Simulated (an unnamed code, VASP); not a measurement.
**Two plane-wave programs on GePt2**

```
Ge Pt
1.0
     0.00000    2.94361    2.94361
     2.94361    0.00000    2.94361
     2.94361    2.94361    0.00000
Ge Pt
1 2
Direct
  0.00000 0.00000 0.00000
  0.25000 0.25000 0.25000
  0.75000 0.75000 0.75000
```

Alike in both runs: functional PBE; k mesh 12 × 12 × 12; occupations gaussian, width 0.1 eV; no spin polarisation.

The unnamed code relaxed the structure, and its values are those at the end. VASP's run is a single point on that final structure, the one shown.

|  | VASP | unnamed code |
| --- | --- | --- |
| version | VASP 6.6.1 | unnamed code |
| potentials or method | VASP PAW PBE potentials, release 64 (Ge_d, Pt) | scalar-relativistic, plane waves, PAW |
| plane-wave cutoff (eV) | 520 | 420 |
| valence electrons in the cell | 34 | 50 |

```tsv
	VASP	unnamed code	unnamed code less VASP
gap on the k mesh at the Fermi level (eV)	none	none	-
pressure (GPa)	0.0	0.0	-0.02
```

A gap of «none» marks a metal or a gap that the smearing closes. The two sets of potentials don't hold the same shells in valence.

Spin-orbit coupling is left out, which matters for the levels of Pt.
